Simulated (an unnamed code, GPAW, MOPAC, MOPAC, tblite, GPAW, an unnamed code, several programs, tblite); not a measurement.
# GeF2 (a single layer): cheap methods against density-functional theory

GeF2 as a single layer in vacuum is computed with 9 methods, from the cheapest up to r2SCAN.

Program: MOPAC, tblite, GPAW, the unnamed code (versions at each run). Level of theory: no spin polarisation, static lattice; gaps from single points on the cell relaxed beforehand with r²SCAN. These are calculated values, not measurements.

## 1. Starting point

The structure is trigonal, space group P-3m1 (No. 164). Conventional cell: a = 3.570 Å, b = 3.570 Å, c = 27.733 Å, α = 90.00°, β = 90.00°, γ = 120.00°. Ge (site symmetry -3m) has 6 F at 2.27 Å as nearest neighbours. F (site symmetry 3m) has 3 Ge at 2.27 Å as nearest neighbours.

Coordinates:

```
Ge F
1.0
     3.57002    0.00000    0.00000
    -1.78501    3.09173    0.00000
     0.00000    0.00000   27.73327
Ge F
1 2
Direct
  0.00000 0.00000 0.32452
  0.33333 0.66667 0.35865
  0.66667 0.33333 0.29039
```

The cell holds a single layer (1T monolayer) with vacuum along c; the form is built, and need not be the compound's stable one.

## 2. GFN1-xTB (tight binding, tblite 0.8.0)

The input, run.py:

```python
import json
from ase import Atoms
from ase.build import make_supercell
from ase.units import Bohr, GPa, Hartree
from tblite.interface import Calculator

atoms = Atoms(['Ge', 'F', 'F'],
              cell=[[3.57002, 0.0, -0.0], [-1.78501, 3.091728, -0.0], [-0.0, -0.0, 27.733268]],
              scaled_positions=[[-0.0, 0.0, 0.32452], [0.333333, 0.666667, 0.358649], [0.666667, 0.333333, 0.29039]],
              pbc=True)
cluster = make_supercell(atoms, [[3, 0, 0], [0, 3, 0], [0, 0, 1]])
calc = Calculator('GFN1-xTB', cluster.numbers, cluster.positions / Bohr, lattice=cluster.cell[:] / Bohr, periodic=cluster.pbc)
calc.set('temperature', 0.02 / Hartree)
calc.set('max-iter', 150)
res = calc.singlepoint()
levels = res.get('orbital-energies') * Hartree
nv = round(res.get('orbital-occupations').sum() / 2)
cells = len(cluster) // len(atoms)
out = {'energy_per_cell': res.get('energy') * Hartree / cells, 'homo': levels[nv - 1], 'lumo': levels[nv],
       'stress': (-res.get('virial') * Hartree / cluster.get_volume() / GPa).tolist(), 'charges': res.get('charges')[:len(atoms)].tolist(), 'electrons': 2 * nv / cells}
json.dump(out, open('results.json', 'w'))
for key, value in out.items():
    print(key, value)
```

The run is started by

```
$ python run.py
```

The program printed:

```text
------------------------------------------------------------
  cycle        total energy    energy error   density error
------------------------------------------------------------
      1     -105.3383616527  -1.0530460E+02   8.2100639E-01
      2     -107.5091620078  -2.1708004E+00   2.6335293E-01
      3     -107.5315353157  -2.2373308E-02   7.7873230E-02
      4     -107.4432564179   8.8278898E-02   1.5280714E-01
      5     -106.8331490992   6.1010732E-01   3.3631033E-01
      6     -107.5261851436  -6.9303604E-01   1.0882839E-01
      7     -107.6025734108  -7.6388267E-02   1.4241135E-03
      8     -107.6025023152   7.1095681E-05   2.6083290E-03
      9     -107.6025882437  -8.5928519E-05   6.3865981E-04
     10     -107.6025883046  -6.0889377E-08   7.6551344E-04
     11     -107.6025539220   3.4382528E-05   2.3696995E-03
     12     -107.6025924344  -3.8512372E-05   3.3970076E-04
     13     -107.6025932149  -7.8052955E-07   8.7703992E-06
------------------------------------------------------------

energy_per_cell -325.3350779105163
homo -9.8720752534853
lumo -8.546402910837573
stress [[0.7594943155477064, -0.00017154669973414274, 7.465051740826642e-06], [-0.00017154669973412867, 0.7592962583019178, -4.296536129135062e-06], [7.4650517407997335e-06, -4.296536129117566e-06, 1.1131213467284256]]
charges [0.7835174265587422, -0.3917582805242166, -0.3917596542837265]
electrons 18.0
```

Gap 1.33 eV. The 27 atoms of the cluster fold only a few k-points onto the zone centre, so gap and energy may not be converged in the cluster's size.

## 3. GFN2-xTB (tight binding, tblite 0.8.0)

The input, run.py:

```python
import json
from ase import Atoms
from ase.build import make_supercell
from ase.units import Bohr, GPa, Hartree
from tblite.interface import Calculator

atoms = Atoms(['Ge', 'F', 'F'],
              cell=[[3.57002, 0.0, -0.0], [-1.78501, 3.091728, -0.0], [-0.0, -0.0, 27.733268]],
              scaled_positions=[[-0.0, 0.0, 0.32452], [0.333333, 0.666667, 0.358649], [0.666667, 0.333333, 0.29039]],
              pbc=True)
cluster = make_supercell(atoms, [[3, 0, 0], [0, 3, 0], [0, 0, 1]])
calc = Calculator('GFN2-xTB', cluster.numbers, cluster.positions / Bohr, lattice=cluster.cell[:] / Bohr, periodic=cluster.pbc)
calc.set('temperature', 0.02 / Hartree)
calc.set('max-iter', 150)
res = calc.singlepoint()
levels = res.get('orbital-energies') * Hartree
nv = round(res.get('orbital-occupations').sum() / 2)
cells = len(cluster) // len(atoms)
out = {'energy_per_cell': res.get('energy') * Hartree / cells, 'homo': levels[nv - 1], 'lumo': levels[nv],
       'stress': (-res.get('virial') * Hartree / cluster.get_volume() / GPa).tolist(), 'charges': res.get('charges')[:len(atoms)].tolist(), 'electrons': 2 * nv / cells}
json.dump(out, open('results.json', 'w'))
for key, value in out.items():
    print(key, value)
```

The run is started by

```
$ python run.py
```

The program printed:

```text
------------------------------------------------------------
  cycle        total energy    energy error   density error
------------------------------------------------------------
      1     -103.4661561359  -1.0346674E+02   4.8501417E-01
      2     -104.1390667844  -6.7291065E-01   2.6500542E-01
      3     -104.1316353887   7.4313957E-03   1.1482583E-01
      4     -104.2068561230  -7.5220734E-02   6.1305940E-03
      5     -104.2068429692   1.3153795E-05   3.8999159E-03
      6     -104.2069062440  -6.3274790E-05   1.8976731E-04
      7     -104.2069063055  -6.1498440E-08   6.9120214E-05
      8     -104.2069063069  -1.4383517E-09   1.2187508E-05
------------------------------------------------------------

energy_per_cell -315.0682615470237
homo -12.927176235562678
lumo -7.218697785105592
stress [[2.6579171953950884, -1.2822858993403258e-05, 5.005195323354551e-06], [-1.2822858993392548e-05, 2.6579024033869834, -2.875542527916887e-06], [5.005195323345395e-06, -2.875542527886639e-06, 0.799153822722053]]
charges [0.7154290856429214, -0.35771941074610636, -0.3577204079104459]
electrons 18.0
```

Gap 5.71 eV. The 27 atoms of the cluster fold only a few k-points onto the zone centre, so gap and energy may not be converged in the cluster's size.

## 4. PBE/single-zeta (small basis, GPAW 26.7.0)

A small atomic basis brings errors of its own in gap and pressure, and the grid adds noise to the pressure.

The input, run.py:

```python
import json
from ase import Atoms
from gpaw import GPAW, PW, FermiDirac

atoms = Atoms(['Ge', 'F', 'F'],
              cell=[[3.57002, 0.0, -0.0], [-1.78501, 3.091728, -0.0], [-0.0, -0.0, 27.733268]],
              scaled_positions=[[-0.0, 0.0, 0.32452], [0.333333, 0.666667, 0.358649], [0.666667, 0.333333, 0.29039]],
              pbc=True)
calc = GPAW(mode='lcao', basis='sz(dzp)', h=0.2, xc='PBE', kpts={'size': (6, 6, 1), 'gamma': True},
            occupations=FermiDirac(0.02), maxiter=100, legacy_gpaw=True, txt='gpaw.txt')
atoms.calc = calc
res = {'energy': atoms.get_potential_energy(force_consistent=True)}
res['electrons'] = calc.get_number_of_electrons()
res['k'] = calc.get_ibz_k_points().tolist()
res['levels'] = [calc.get_eigenvalues(kpt=i).tolist() for i in range(len(res['k']))]
points = [[0.0, 0.0, 0.0], [0.5, 0.0, 0.0], [0.333333, 0.333333, 0.0]]
bands = calc.fixed_density(kpts=points, symmetry='off', txt='bands.txt')
res['points'] = [bands.get_eigenvalues(kpt=i).tolist() for i in range(len(points))]
json.dump(res, open('results.json', 'w'))
print('free energy (eV):', round(res['energy'], 5))
```

The run is started by

```
$ python run.py
```

The program printed, shortened:

```text
[...]
    cutoffs:
[...]
  Total Charge: 0.000000
[...]
Number of atoms: 3
[...]
Number of bands in calculation: 12
Number of valence electrons: 18
[...]
iter:   1   -12.678172        c
[...]
iter:   8   -10.335693c       c -4.15c
Converged after 8 iterations.
Dipole moment: (-0.601584, -1.042184, -0.000108) |e|*Ang
Energy contributions relative to reference atoms: (reference = -62525.799423)
Kinetic:        +61.228286
Potential:      -54.558891
External:        +0.000000
XC:             -18.131589
Entropy (-ST):   -0.000000
Local:           +1.126502
SIC:             +0.000000
--------------------------
Free energy:    -10.335693
Extrapolated:   -10.335693
[...]
 Kpt  Band  Eigenvalues  Occupancy
  0     7     -6.37886    2.00000
  0     8     -5.50676    2.00000
  0     9     -1.99289    0.00000
  0    10      1.73396    0.00000
  1     7     -6.14830    2.00000
  1     8     -5.08173    2.00000
  1     9     -1.54248    0.00000
  1    10      1.29745    0.00000
Fermi level: -2.83366
Gap: 1.732 eV
Transition (v -> c):
  (s=0, k=14, n=8, [0.33, 0.33, 0.00]) -> (s=0, k=0, n=9, [0.00, 0.00, 0.00])
Direct/indirect transitions are different
Direct gap: 3.161 eV
Transition at: (s=0, k=19, n=8, [0.50, 0.50, 0.00])
free energy (eV): -10.33569
```

Gap 1.73 eV.

## 5. coarse PBE (low cutoff and mesh, the unnamed code)

The input, input.yaml:

```yaml
crystal:
  lattice:
    - [3.5700198116, 0.0, 0.0]
    - [-1.7850099058, 3.0917278489, 0.0]
    - [0.0, 0.0, 27.7332682144]
  atoms:
    - { symbol: Ge, position: [0.0, 0.0, 0.3245199928] }
    - { symbol: F, position: [0.3333333333, 0.6666666667, 0.3586494982] }
    - { symbol: F, position: [0.6666666667, 0.3333333333, 0.2903904873] }
  periodic: [true, true, false]
kpoints:
  mp_grid: { grid: [6, 6, 1] }
  band_path:
    path: [[0.0, 0.0, 0.0], [0.5, 0.0, 0.0], [0.3333333333, 0.3333333333, 0.0]]
    npoints: 1
hamiltonian:
  xc: pbe
scf:
  occupations: { method: fermi_dirac, width: 0.02 }
  n_extra_bands: 4
output:
  forces: true
  stress: true
  eigenvalues: true
basis:
  ecutwfc: 260
```

The run is started by

```
$ dft run input.yaml --threads 2 --pin off --max-ram 2764MiB --backend cpu --events-out ev --progress --plain --runs-dir out
```

The program printed, shortened:

```text
Warning: basis.ecutwfc = 260 eV is below the records' recommended 420 eV, and the density's cutoff is lower with it unless basis.ecutrho_ratio is high enough to keep the records' density cutoff: compare with a run at a higher cutoff
Warning: RAYON_NUM_THREADS=2 ignored (pool sized by the plan → 2); use --threads N
scf.n_extra_bands = 4 over 14 filled bands (N_el = 28.0): the run solves 18 bands
[...]
Pseudopotentials: kind: paw
Pseudopotential: Ge, paw, valence charge 14, recommended cutoff 420 eV (normal), Ge.paw
Pseudopotential: F, paw, valence charge 7, recommended cutoff 420 eV (normal), F.paw
Functional definition: PBE
[...]
Crystal: 3 atoms, lattice volume = 306.107 Å³
Basis set: ecut = 260 eV, 2929 PW (Γ), exchange–correlation on 40×40×300 points (8 copies of the dense FFT grid, shifted against one another)
Bands: 18, of which v1, the nominal top of the filled ones, is band 14 counted from 1 (13 counted from 0)
Symmetry: 12 space group operations
[...]
SCF iter   8: F=-5906.511081 eV  HF=-5906.511081 eV  |F-HF|=4.78e-10  |Δ(HF+E_count)|=   2.89e-8  Δρ=8.32e-7  dr2=1.67e-9  ethr=3.57e-10  ⟨swp⟩=9.1  Hψ=618  notcnv=0
[...]
NSCF: frozen V_eff on 3 k-points
SCF converged after 8 iterations
Free energy (F): -5906.511081 eV
[...]
E sigma→0 (E₀):  -5906.511081 eV
Fermi energy:    -5.479958 eV
[...]
--- Forces (eV/Å), atoms counted from 1 ---
  atom   1  Ge     0.00000000     0.00000000     0.00000000
  atom   2  F      0.00000000    -0.00000000    -0.09859429
  atom   3  F     -0.00000000     0.00000000     0.09859429
[...]
--- 2D stress c σ (N/m, compression-positive) ---
       -0.244582       0.000000       0.000000
       -0.000000      -0.244582      -0.000000
        0.000000       0.000000       0.000000
  P = ½ c Tr σ = -0.2446 N/m
--- Band table (eV; the first three rows and the last of 7) ---
  k-point 0: bands = ["-31.3857", "-31.3453", "-31.3453", "-31.3377", "-31.3377", "-29.5162", "-28.9733", "-13.1281", "-10.5124", "-10.5124", "-10.3958", "-10.3958", "-9.7450", "-8.8778", "-4.1533", "-0.5599", "-0.3437", "-0.3178"]
[...]
  ° read free of the cell's end (the report's vacuum.weakly_bound_levels)
```

It took 1.4 s on 2 threads of Arm Neoverse V1, shared host; peak memory 0.34 GiB.

Gap 2.67 eV.

## 6. GLLB-SC (model potential, GPAW 26.7.0)

GLLB-SC adds a derivative discontinuity to the Kohn-Sham gap; it has no energy to relax with.

The input, run.py:

```python
import json
from ase import Atoms
from gpaw import GPAW, PW, FermiDirac

atoms = Atoms(['Ge', 'F', 'F'],
              cell=[[3.57002, 0.0, -0.0], [-1.78501, 3.091728, -0.0], [-0.0, -0.0, 27.733268]],
              scaled_positions=[[-0.0, 0.0, 0.32452], [0.333333, 0.666667, 0.358649], [0.666667, 0.333333, 0.29039]],
              pbc=True)
calc = GPAW(mode=PW(400), xc='GLLBSC', kpts={'size': (6, 6, 1), 'gamma': True},
            occupations=FermiDirac(0.02), maxiter=100, legacy_gpaw=True, txt='gpaw.txt')
atoms.calc = calc
res = {'energy': atoms.get_potential_energy(force_consistent=True)}
res['electrons'] = calc.get_number_of_electrons()
res['k'] = calc.get_ibz_k_points().tolist()
res['levels'] = [calc.get_eigenvalues(kpt=i).tolist() for i in range(len(res['k']))]
points = [[0.0, 0.0, 0.0], [0.5, 0.0, 0.0], [0.333333, 0.333333, 0.0]]
bands = calc.fixed_density(kpts=points, symmetry='off', nbands=round(res['electrons']) // 2 + 6, convergence={'bands': -2}, txt='bands.txt')
res['points'] = [bands.get_eigenvalues(kpt=i).tolist() for i in range(len(points))]
homo, lumo = bands.get_homo_lumo()
potential = calc.hamiltonian.xc.response.calculate_discontinuity_potential(homo, lumo)
res['discontinuity'] = bands.hamiltonian.xc.response.calculate_discontinuity(potential)
json.dump(res, open('results.json', 'w'))
print('free energy (eV):', round(res['energy'], 5))
```

The run is started by

```
$ python run.py
```

The program printed, shortened:

```text
[...]
  mode: {ecut: 400.0,
[...]
    cutoffs:
[...]
  Cutoff energy: 400.000 eV
[...]
  Total Charge: 0.000000
[...]
Number of atoms: 3
[...]
Number of bands in calculation: 12
Number of valence electrons: 18
[...]
iter:   1   -17.605866
[...]
iter:  14   -11.099285c  -7.77c -4.61c
Converged after 14 iterations.
Dipole moment: (0.000018, -0.000011, -0.002159) |e|*Ang
Energy contributions relative to reference atoms: (reference = -62466.255196)
Kinetic:        +25.252270
Potential:      -22.016829
External:        +0.000000
XC:             -15.460495
Entropy (-ST):   -0.000000
Local:           +1.125770
SIC:             +0.000000
--------------------------
Free energy:    -11.099285
Extrapolated:   -11.099285
GLLBSC response reference energy: -6.92815 eV (from HOMO)
[...]
 Kpt  Band  Eigenvalues  Occupancy
  0     7    -10.31236    2.00000
  0     8     -9.00384    2.00000
  0     9     -3.45935    0.00000
  0    10      0.30852    0.00000
  1     7    -10.24504    2.00000
  1     8     -8.43553    2.00000
  1     9     -3.03279    0.00000
  1    10     -0.40563    0.00000
Fermi level: -5.84335
Gap: 3.468 eV
Transition (v -> c):
  (s=0, k=14, n=8, [0.33, 0.33, 0.00]) -> (s=0, k=0, n=9, [0.00, 0.00, 0.00])
Direct/indirect transitions are different
Direct gap: 4.863 eV
Transition at: (s=0, k=3, n=8, [0.00, 0.50, 0.00])
free energy (eV): -11.09929
```

Kohn-Sham gap 3.47 eV; with the derivative discontinuity of 1.33 eV the gap is 4.80 eV.

## 7. PBE (plane waves, the unnamed code)

Edit input.yaml of step 5 so:

```diff
@@ -11,3 +11,3 @@
 kpoints:
-  mp_grid: { grid: [6, 6, 1] }
+  mp_grid: { grid: [12, 12, 1] }
   band_path:
@@ -18,3 +18,3 @@
 scf:
-  occupations: { method: fermi_dirac, width: 0.02 }
+  occupations: { method: fixed }
   n_extra_bands: 4
@@ -24,3 +24 @@
   eigenvalues: true
-basis:
-  ecutwfc: 260
```

The run is started by

```
$ dft run input.yaml --threads 2 --pin off --max-ram 2764MiB --backend cpu --events-out ev --progress --plain --runs-dir out
```

The program printed, shortened:

```text
Warning: RAYON_NUM_THREADS=2 ignored (pool sized by the plan → 2); use --threads N
scf.n_extra_bands = 4 over 14 filled bands (N_el = 28.0): the run solves 18 bands
[...]
Pseudopotentials: kind: paw
Pseudopotential: Ge, paw, valence charge 14, recommended cutoff 420 eV (normal), Ge.paw
Pseudopotential: F, paw, valence charge 7, recommended cutoff 420 eV (normal), F.paw
Functional definition: PBE
[...]
Crystal: 3 atoms, lattice volume = 306.107 Å³
Basis set: ecut = 420 eV, 5883 PW (Γ), exchange–correlation on 48×48×384 points (8 copies of the dense FFT grid, shifted against one another)
Bands: 18, of which v1, the nominal top of the filled ones, is band 14 counted from 1 (13 counted from 0)
Symmetry: 12 space group operations
Space group: P-3m1 (ITA 164), of the structure as read, at distance tolerance 6.7e-5 Å
k-points: 19 of 144
[...]
NSCF: frozen V_eff on 3 k-points
SCF converged after 7 iterations
Free energy (F): -5911.700498 eV
[...]
E sigma→0 (E₀):  -5911.700498 eV
Fermi energy:    -6.629335 eV
[...]
--- Forces (eV/Å), atoms counted from 1 ---
  atom   1  Ge     0.00000000     0.00000000     0.00000000
  atom   2  F      0.00000000    -0.00000000     0.21418366
  atom   3  F     -0.00000000     0.00000000    -0.21418366
[...]
--- 2D stress c σ (N/m, compression-positive) ---
        1.141644       0.000000       0.000000
        0.000000       1.141644       0.000000
        0.000000       0.000000       0.000000
  P = ½ c Tr σ = 1.1416 N/m
--- Band table (eV; the first three rows and the last of 19) ---
  k-point 0: bands = ["-30.4914", "-30.4440", "-30.4440", "-30.4369", "-30.4369", "-29.0368", "-28.4791", "-12.9821", "-10.3370", "-10.3370", "-10.2160", "-10.2160", "-9.5850", "-8.7467", "-4.0304", "-0.3834", "-0.1993", "-0.1993"]
[...]
  ° read free of the cell's end (the report's vacuum.weakly_bound_levels)
```

Run time: 4 s. Hardware: 2 threads of Arm Neoverse V1, shared host; peak memory 0.49 GiB.

Gap 2.60 eV.

## 8. r2SCAN (plane waves, the unnamed code)

Edit input.yaml of step 7 so:

```diff
@@ -16,3 +16,3 @@
 hamiltonian:
-  xc: pbe
+  xc: r2scan
 scf:
```

The run is started by

```
$ dft run input.yaml --threads 2 --pin off --max-ram 2764MiB --backend cpu --events-out ev --progress --plain --runs-dir out
```

The program printed, shortened:

```text
Warning: RAYON_NUM_THREADS=2 ignored (pool sized by the plan → 2); use --threads N
scf.n_extra_bands = 4 over 14 filled bands (N_el = 28.0): the run solves 18 bands
[...]
Pseudopotentials: kind: paw
Pseudopotential: Ge, paw, valence charge 14, recommended cutoff 500 eV (meta_gga), Ge.paw
Pseudopotential: F, paw, valence charge 7, recommended cutoff 500 eV (meta_gga), F.paw
Functional definition: r2SCAN
[...]
Crystal: 3 atoms, lattice volume = 306.107 Å³
Basis set: ecut = 500 eV, 7853 PW (Γ), exchange–correlation on 108×108×864 points (64 copies of the dense FFT grid, shifted against one another)
Bands: 18, of which v1, the nominal top of the filled ones, is band 14 counted from 1 (13 counted from 0)
Symmetry: 12 space group operations
Space group: P-3m1 (ITA 164), of the structure as read, at distance tolerance 6.7e-5 Å
k-points: 19 of 144
[...]
NSCF: frozen V_eff on 3 k-points
SCF converged after 8 iterations
Free energy (F): -5922.017002 eV
[...]
E sigma→0 (E₀):  -5922.017002 eV
Fermi energy:    -6.856480 eV
[...]
--- Forces (eV/Å), atoms counted from 1 ---
  atom   1  Ge     0.00000000     0.00000000     0.00000000
  atom   2  F      0.00000000    -0.00000000     0.00484012
  atom   3  F      0.00000000     0.00000000    -0.00484012
[...]
--- 2D stress c σ (N/m, compression-positive) ---
        0.002456       0.000000       0.000000
        0.000000       0.002456       0.000000
        0.000000       0.000000       0.000000
  P = ½ c Tr σ = 0.0025 N/m
--- Band table (eV; the first three rows and the last of 19) ---
  k-point 0: bands = ["-31.4121", "-31.3390", "-31.3390", "-31.3340", "-31.3340", "-30.6209", "-30.1207", "-13.3577", "-10.8235", "-10.8235", "-10.6958", "-10.6958", "-10.0707", "-9.0740", "-3.9996", "-0.0427", "0.0018", "0.0018"]
[...]
  ° read free of the cell's end (the report's vacuum.weakly_bound_levels)
```

It took 12 s on 2 threads of Arm Neoverse V1, shared host; peak memory 1.2 GiB.

Gap 2.86 eV.

## 9. The ladder

Run the same way but not shown above: PM6, PM7.

Gap and time are those of the single point on the reference cell. Times are rough (shared host). GLLB-SC's gap includes its derivative discontinuity.

```tsv
method	kind	gap (eV)	atoms computed	CPU time
PM6	semi-empirical	9.83	27	-
PM7	semi-empirical	10.25	27	-
GFN1-xTB (tblite)	tight binding	1.33	27	-
GFN2-xTB (tblite)	tight binding	5.71	27	-
PBE/single-zeta	small basis	1.73	3	-
coarse PBE	low cutoff and mesh	2.67	3	2.5 s
GLLB-SC	model potential	4.80	3	-
PBE	plane waves	2.60	3	7.7 s
r2SCAN	plane waves	2.86	3	24 s
```

## 10. What came out

```
                                      quantity                                  value
                                        r2SCAN                            gap 2.86 eV
gap: nearest and farthest of the other methods  coarse PBE (-0.19 eV), PM7 (+7.40 eV)
```

For the gap, of the 7 methods compared (full PBE left aside), coarse PBE comes nearest to r2SCAN and PM7 is farthest. A minimal basis or a coarse cutoff and mesh shifts results by its own error, so closeness to r2SCAN can be chance. Cluster runs see only the k-points that fold onto the zone centre, so their gaps can miss the band edges. GLLB-SC is compared with its derivative discontinuity added. r2SCAN is a yardstick, not the truth: it usually gives gaps below the measured ones.
